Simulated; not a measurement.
# A decomposition energy, worked out: Mg2Cd3O5

Computed with DFT PBE, scalar-relativistic, plane waves, PAW. All cells share a 420 eV cutoff and Γ-centred k meshes spaced at most about 0.3 Å⁻¹ (about 0.25 or finer for metals, 2π included). No spin polarisation.

Formation energies are uncorrected and refer to the elements' standard structures at the same level (O₂ as a molecule).

Temperature and zero-point effects are left out.

A trial structure of Mg2Cd3O5 (reached from: Mg and Cd ordered on rock salt sites; relaxed: space group I4/mmm (No. 139), a = 3.267 Å, c = 22.970 Å) has a formation energy of -1.574 eV/atom. At its composition the lowest mixture among the elements and 14 reference phases computed alike (others may be missing) consists of these:

```
      phase             source  ΔE_f (eV/atom)
CdO (Fm-3m)      textbook type          -1.010
MgO (Fm-3m)  Materials Project          -2.685
```

Question: Write the balanced decomposition and find its energy per atom, per formula unit and per mole of formula units.

Answer: Balancing Mg, Cd and O gives Mg2Cd3O5 → 3 CdO + 2 MgO. The left side holds 10 atoms, and the products take 6/10 (CdO) and 4/10 (MgO) of them. The mixture therefore lies at 6/10 × (-1.010) + 4/10 × (-2.685) = -1.680 eV/atom. The reaction energy is -1.680 − (-1.574) = -0.106 eV/atom. Times 10 atoms that is -1.060 eV per Mg2Cd3O5, and times 96.485 it is -102 kJ per mole of Mg2Cd3O5. Decomposition is downhill, so the trial structure is unstable against this mixture.
